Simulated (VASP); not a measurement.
# TiPt₃: band structure

TiPt₃, Pm-3m (no. 221), 4 atoms in the cell. PBE, spin-orbit coupling; PAW potentials Pt, Ti_sv (PBE set).

What the run is for: bands; Route: KPOINTS_OPT.

## Input

INCAR:
```
GGA = PE ; LSORBIT = T
MAGMOM = 0 0 0 0 0 0 0 0 0 0 0 0 ; LORBIT = 11
ISMEAR = 0 ; SIGMA = 0.04
LWAVE = F ; LCHARG = F
NBANDS = 70 ; PREC = Accurate
LASPH = T ; LREAL = F
ALGO = Normal ; EDIFF = 1E-7
NELM = 200 ; GGA_COMPAT = F
ENCUT = 550 ; LMAXMIX = 4
KPAR = 4
```

KPOINTS:
```
Automatic mesh
0
Gamma
  11 11 11
  0 0 0
```

KPOINTS_OPT:
```
path GXMGRX,MR
12
line-mode
reciprocal
 0.0000000000  0.0000000000  0.0000000000  G
 0.0000000000  0.5000000000  0.0000000000  X

 0.0000000000  0.5000000000  0.0000000000  X
 0.5000000000  0.5000000000  0.0000000000  M

 0.5000000000  0.5000000000  0.0000000000  M
 0.0000000000  0.0000000000  0.0000000000  G

 0.0000000000  0.0000000000  0.0000000000  G
 0.5000000000  0.5000000000  0.5000000000  R

 0.5000000000  0.5000000000  0.5000000000  R
 0.0000000000  0.5000000000  0.0000000000  X

 0.5000000000  0.5000000000  0.0000000000  M
 0.5000000000  0.5000000000  0.5000000000  R
```

POSCAR:
```
TiPt3
1.0
    3.8970000000      0.0000000000      0.0000000000
    0.0000000000      3.8970000000      0.0000000000
    0.0000000000      0.0000000000      3.8970000000
Pt Ti
3 1
Direct
    0.5000000000      0.5000000000      0.0000000000
    0.5000000000      0.0000000000      0.5000000000
    0.0000000000      0.5000000000      0.5000000000
    0.0000000000      0.0000000000      0.0000000000
```

Commands:
```
cat potpaw_PBE.64/Pt/POTCAR potpaw_PBE.64/Ti_sv/POTCAR > POTCAR
mpirun -np 4 vasp_ncl > vasp.out
```

## Result

- Smallest gap over path and mesh (eV): 0.000
- Fermi level (eV): 11.897

VASP 6.6.1 took 240 s on 4 cores (AMD EPYC 7R43 (Zen 3)), a shared host.
